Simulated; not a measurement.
# IrO₂: reading a single point

```
Ir O
1.0
     4.54604    0.00000    0.00000
     0.00000    4.54604    0.00000
     0.00000    0.00000    3.14302
Ir O
2 4
Direct
  0.00000 0.00000 0.00000
  0.50000 0.50000 0.50000
  0.30560 0.30560 0.00000
  0.19440 0.80560 0.50000
  0.69440 0.69440 0.00000
  0.80560 0.19440 0.50000
```

Single point with PBE, no spin polarisation. Cutoff 420 eV, PAW datasets, 8×8×11 Γ-centred k mesh, fermi-dirac filling (width 0.1 eV).

Task: Is the cell too large or too small?

Result: The pressure is 2.0 GPa (compression positive), so with the atoms held at these fractions the cell would first expand. The principal stresses 0.9, 0.9, 4.0 GPa differ, so its shape would change too.

Task: What is the formation energy?

Result: -0.79 eV an atom against the elements' usual phases (free molecules for gases, crystals otherwise, with no correction for O₂ or N₂), so it is bound against them; other compounds may still compete. Relaxing would lower it.

Task: Describe some of the short contacts.

Result: Ir–O at 1.96 Å: least valence density 0.93 e/Å³ and ELF 0.24 there. These are pseudo-fields; inside the PAW spheres they differ from the all-electron ones.

Task: Metal or insulator?

Result: It is a metal, with about 3.2 states/eV a cell as the mean within 0.25 eV of the Fermi level, mostly Ir d (56 %) and O p (43 %).


Time and hardware: the run behind this (6 atoms in its input) took 56 s of wall time on one thread (processor not recorded). The program was a development build.
